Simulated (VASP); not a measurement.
**VASP 6.6.1, r²SCAN single-point calculation, K2S (strained antifluorite)**

INCAR

```
NSW = 0
IBRION = -1
ENCUT = 520
LREAL = .FALSE.
LASPH = .TRUE.
SIGMA = 0.01
NBANDS = 19
PREC = Accurate
ISIF = 2
LWAVE = .FALSE.
METAGGA = R2SCAN
ALGO = Normal
LCHARG = .FALSE.
EDIFF = 1E-7
ISMEAR = 0
NELM = 120
```

KPOINTS

```
KPOINTS created by Atomic Simulation Environment
0
Gamma
6 6 6
0 0 0
```

KPOINTS_OPT

```
special points
7
Reciprocal
0.0000000000 0.0000000000 0.0000000000 1
0.5000000000 0.0000000000 0.5000000000 1
0.6250000000 0.2500000000 0.6250000000 1
0.3750000000 0.3750000000 0.7500000000 1
0.5000000000 0.5000000000 0.5000000000 1
0.5000000000 0.2500000000 0.7500000000 1
0.5000000000 0.5000000000 0.0000000000 1
```

POSCAR

```
S  K
 1.0000000000000000
     0.0000000000000000    3.7027568515999998    3.7397844200999999
     3.7027568515999998    0.0000000000000000    3.7397844200999999
     3.7027568515999998    3.7027568515999998    0.0000000000000000
 S   K
   1   2
Cartesian
  0.0000000000000000  0.0000000000000000  0.0000000000000000
  1.8513784257999997  1.8513784257999997  1.8698922100499997
  5.5541352773999986  5.5541352773999986  5.6096766301500001
```

VASP ran with the recommended PBE PAW datasets (24 valence electrons in the cell).

Command

```
mpirun -np 1 vasp_std
```

OSZICAR

```
N       E                     dE             d eps       ncg     rms          rms(c)
DAV:   1     0.141393341275E+03    0.14139E+03   -0.11145E+04  1140   0.111E+03
DAV:   2    -0.166393032206E+02   -0.15803E+03   -0.15374E+03  1242   0.322E+02
DAV:   3    -0.305132126577E+02   -0.13874E+02   -0.13816E+02  2112   0.697E+01
DAV:   4    -0.309226171462E+02   -0.40940E+00   -0.40904E+00  1637   0.113E+01
DAV:   5    -0.309408290687E+02   -0.18212E-01   -0.18211E-01  1786   0.165E+00    0.540E+00
DAV:   6    -0.238597257760E+02    0.70811E+01   -0.32482E+00  1673   0.145E+01    0.356E+00
DAV:   7    -0.237695159827E+02    0.90210E-01   -0.18676E+00  1457   0.516E+00    0.339E+00
DAV:   8    -0.237931587172E+02   -0.23643E-01   -0.10987E-01  1397   0.167E+00    0.230E+00
DAV:   9    -0.238106755013E+02   -0.17517E-01   -0.35531E-02  1224   0.147E+00    0.714E-01
DAV:  10    -0.238109086984E+02   -0.23320E-03   -0.12960E-03  2127   0.182E-01    0.469E-01
DAV:  11    -0.238124754400E+02   -0.15667E-02   -0.31454E-03  1239   0.338E-01    0.122E-01
DAV:  12    -0.238123156467E+02    0.15979E-03   -0.61546E-04  1497   0.816E-02    0.649E-02
DAV:  13    -0.238123254450E+02   -0.97982E-05   -0.14041E-04  1360   0.354E-02    0.189E-02
DAV:  14    -0.238123222780E+02    0.31670E-05   -0.33748E-05  1293   0.218E-02    0.187E-02
DAV:  15    -0.238123222033E+02    0.74695E-07   -0.75057E-07  1477   0.561E-03
   1 F= -.23812322E+02 E0= -.23812322E+02  d E =-.309586E-16
       N       E                     dE             ncg
DAV:   1     0.264325166516E+03   -0.48512E+04      266
DAV:   2    -0.827962672035E+03   -0.10923E+04      284
DAV:   3    -0.925912772978E+03   -0.97950E+02      476
DAV:   4    -0.928751906471E+03   -0.28391E+01      396
DAV:   5    -0.928868315950E+03   -0.11641E+00      412
DAV:   6    -0.928870752916E+03   -0.24370E-02      393
DAV:   7    -0.928870785724E+03   -0.32808E-04      444
DAV:   8    -0.928870786525E+03   -0.80121E-06      449
DAV:   9    -0.928870786535E+03   -0.10094E-07      324
```

From OUTCAR

```
k-points           NKPTS =     30   k-points in BZ     NKDIM =     30   number of bands    NBANDS=     19

   NELECT =      24.0000    total number of electrons

   dimension x,y,z NGX =    40 NGY =   40 NGZ =   40
   dimension x,y,z NGXF=    80 NGYF=   80 NGZF=   80

  energy-cutoff  :      520.00
  volume of cell :      102.55
      direct lattice vectors                 reciprocal lattice vectors
     0.000000000  3.702756852  3.739784420    -0.135034522  0.135034522  0.133697546
     3.702756852  0.000000000  3.739784420     0.135034522 -0.135034522  0.133697546
     3.702756852  3.702756852  0.000000000     0.135034522  0.135034522 -0.133697546

 k-points in reciprocal lattice and weights: KPOINTS created by Atomic Simulation Env
   0.00000000  0.00000000  0.00000000       0.005
   0.16666667 -0.00000000  0.00000000       0.037
   0.33333333 -0.00000000  0.00000000       0.037
   0.50000000 -0.00000000  0.00000000       0.019
   0.16666667  0.16666667  0.00000000       0.009
   0.33333333  0.16666667  0.00000000       0.037
   0.50000000  0.16666667  0.00000000       0.037
  -0.33333333  0.16666667  0.00000000       0.037
   ...

 E-fermi :  -0.5800

 k-point     1 :       0.0000    0.0000    0.0000
  band No.  band energies     occupation
      1     -31.1196      2.00000
      2     -31.0428      2.00000
      3     -13.9429      2.00000
      4     -13.9429      2.00000
      5     -13.9194      2.00000
      6     -13.7139      2.00000
      7     -13.7086      2.00000
      8     -13.7086      2.00000
      9     -10.6764      2.00000
     10      -0.8330      2.00000
     11      -0.8230      2.00000
     12      -0.8230      2.00000
     13       2.0918      0.00000
     14       5.2857      0.00000
     15       5.3272      0.00000
     16       7.2423      0.00000
     17       7.3625      0.00000
     18       7.3625      0.00000
     19       8.3798      0.00000

 k-point     2 :       0.1667   -0.0000    0.0000
  band No.  band energies     occupation
      1     -31.1142      2.00000
      2     -31.0477      2.00000
      3     -13.9350      2.00000
      4     -13.9292      2.00000
      5     -13.9096      2.00000
      6     -13.7517      2.00000
      7     -13.7283      2.00000
      8     -13.7262      2.00000
      9     -10.6244      2.00000
     10      -0.9879      2.00000
     11      -0.7997      2.00000
     12      -0.7911      2.00000
     13       2.6206      0.00000
     14       5.3119      0.00000
     15       5.3554      0.00000
     16       6.7290      0.00000
     17       7.4785      0.00000
     18       7.5293      0.00000
     19       7.9044      0.00000

 k-point     3 :       0.3333   -0.0000    0.0000
  band No.  band energies     occupation
      1     -31.0997      2.00000
      2     -31.0613      2.00000
      3     -13.9266      2.00000
      4     -13.8902      2.00000
      5     -13.8784      2.00000
      6     -13.8232      2.00000
      7     -13.7727      2.00000
      8     -13.7715      2.00000
      9     -10.5265      2.00000
     10      -1.1809      2.00000
     11      -0.7395      2.00000
     12      -0.7269      2.00000
     13       3.6183      0.00000
     14       5.4477      0.00000
     15       5.4968      0.00000
     16       5.7360      0.00000
     17       7.5069      0.00000
     18       7.6090      0.00000
     19       7.6260      0.00000

 k-point     4 :       0.5000   -0.0000    0.0000
  band No.  band energies     occupation
      1     -31.0803      2.00000
      2     -31.0802      2.00000
      3     -13.9320      2.00000
      4     -13.8498      2.00000
      5     -13.8382      2.00000
      6     -13.8312      2.00000
      7     -13.8285      2.00000
      8     -13.8222      2.00000
      9     -10.4802      2.00000
     10      -1.2369      2.00000
     11      -0.7093      2.00000
     12      -0.6946      2.00000
     13       4.2919      0.00000
     14       4.9222      0.00000
     15       5.5743      0.00000
     16       5.6255      0.00000
     17       7.5444      0.00000
     18       7.5792      0.00000
     19       7.6995      0.00000

 k-point     5 :       0.1667    0.1667    0.0000
  band No.  band energies     occupation
      1     -31.1133      2.00000
      2     -31.0484      2.00000
      3     -13.9572      2.00000
      4     -13.9572      2.00000
      5     -13.8528      2.00000
      6     -13.8236      2.00000
      7     -13.7004      2.00000
      8     -13.7004      2.00000
      9     -10.6083      2.00000
     10      -1.0500      2.00000
     11      -0.7735      2.00000
     12      -0.7735      2.00000
     13       2.7680      0.00000
     14       4.9816      0.00000
     15       5.5476      0.00000
     16       7.2284      0.00000
     17       7.2657      0.00000
     18       7.3194      0.00000
     19       7.3194      0.00000

 k-point     6 :       0.3333    0.1667    0.0000
  band No.  band energies     occupation
      1     -31.1034      2.00000
      2     -31.0575      2.00000
      3     -13.9702      2.00000
      4     -13.9530      2.00000
      5     -13.9106      2.00000
      6     -13.7914      2.00000
      7     -13.7193      2.00000
      8     -13.7113      2.00000
      9     -10.5288      2.00000
     10      -1.1777      2.00000
     11      -0.7560      2.00000
     12      -0.7178      2.00000
     13       3.4544      0.00000
     14       4.8924      0.00000
     15       5.7600      0.00000
     16       6.4036      0.00000
     17       6.9465      0.00000
     18       7.3372      0.00000
     19       8.0551      0.00000

 k-point     7 :       0.5000    0.1667    0.0000
  band No.  band energies     occupation
      1     -31.0875      2.00000
      2     -31.0728      2.00000
      3     -14.0049      2.00000
      4     -13.9249      2.00000
      5     -13.9153      2.00000
      6     -13.7721      2.00000
      7     -13.7534      2.00000
      8     -13.7356      2.00000
      9     -10.4686      2.00000
     10      -1.1785      2.00000
     11      -0.7948      2.00000
     12      -0.6793      2.00000
     13       3.8059      0.00000
     14       5.1971      0.00000
     15       5.8093      0.00000
     16       5.8756      0.00000
     17       7.1427      0.00000
     18       7.2180      0.00000
     19       8.0830      0.00000

 k-point     8 :      -0.3333    0.1667    0.0000
  band No.  band energies     occupation
      1     -31.0905      2.00000
      2     -31.0700      2.00000
      3     -13.9989      2.00000
      4     -13.8979      2.00000
      5     -13.8527      2.00000
      6     -13.8323      2.00000
      7     -13.8139      2.00000
      8     -13.7002      2.00000
      9     -10.4833      2.00000
     10      -1.1510      2.00000
     11      -0.8133      2.00000
     12      -0.6969      2.00000
     13       3.8159      0.00000
     14       5.1816      0.00000
     15       5.6113      0.00000
     16       6.1066      0.00000
     17       7.1529      0.00000
     18       7.2060      0.00000
     19       7.7660      0.00000

 k-point     9 :      -0.1667    0.1667    0.0000
  band No.  band energies     occupation
      1     -31.1057      2.00000
      2     -31.0555      2.00000
      3     -13.9586      2.00000
      4     -13.8905      2.00000
      5     -13.8774      2.00000
      6     -13.8291      2.00000
      7     -13.7825      2.00000
      8     -13.6959      2.00000
      9     -10.5595      2.00000
     10      -1.1045      2.00000
     11      -0.7894      2.00000
     12      -0.7529      2.00000
     13       3.2597      0.00000
     14       5.2792      0.00000
     15       5.3409      0.00000
     16       6.6494      0.00000
     17       7.0894      0.00000
     18       7.4338      0.00000
     19       7.6469      0.00000

 k-point    10 :       0.3333    0.3333    0.0000
  band No.  band energies     occupation
      1     -31.1008      2.00000
      2     -31.0596      2.00000
      3     -14.0279      2.00000
      4     -13.9852      2.00000
      5     -13.9852      2.00000
      6     -13.7164      2.00000
      7     -13.6840      2.00000
      8     -13.6840      2.00000
      9     -10.4866      2.00000
     10      -1.2896      2.00000
     11      -0.6785      2.00000
     12      -0.6785      2.00000
     13       3.3523      0.00000
     14       5.1281      0.00000
     15       5.8184      0.00000
     16       6.1166      0.00000
     17       7.3730      0.00000
     18       7.3730      0.00000
     19       7.8892      0.00000

 ...

  Total       -0.0723097     -0.0723097     -0.2182419      0.0000000      0.0000000      0.0000000
  in kB       -1.1297442     -1.1297442     -3.4097444      0.0000000      0.0000000      0.0000000
  external PRESSURE =      -1.8897443 kB  Pullay stress =       0.0000000 kB

 POSITION                                       TOTAL-FORCE (eV/Angst)
 -----------------------------------------------------------------------------------
      0.00000      0.00000      0.00000        -0.000000     -0.000000     -0.000000
      1.85138      1.85138      1.86989        -0.000000     -0.000000     -0.000000
      5.55414      5.55414      5.60968         0.000000      0.000000      0.000000
 -----------------------------------------------------------------------------------
    total drift:                               -0.000000     -0.000000      0.000000

  FREE ENERGIE OF THE ION-ELECTRON SYSTEM (eV)
  ---------------------------------------------------
  free  energy   TOTEN  =       -23.8123222033 eV

  energy  without entropy=      -23.8123222033  energy(sigma->0) =      -23.81232220
```

```
gap between bands v and c : 2.72 eV
least direct gap          : 2.91 eV
pressure                  : -0.2 GPa
```

Band v is the last that the valence electrons fill when counted band by band, and c is the next.

The run took about 3.2 min on one core of a shared host (Intel Xeon Platinum 8488C) and held 0.28 GiB at most.
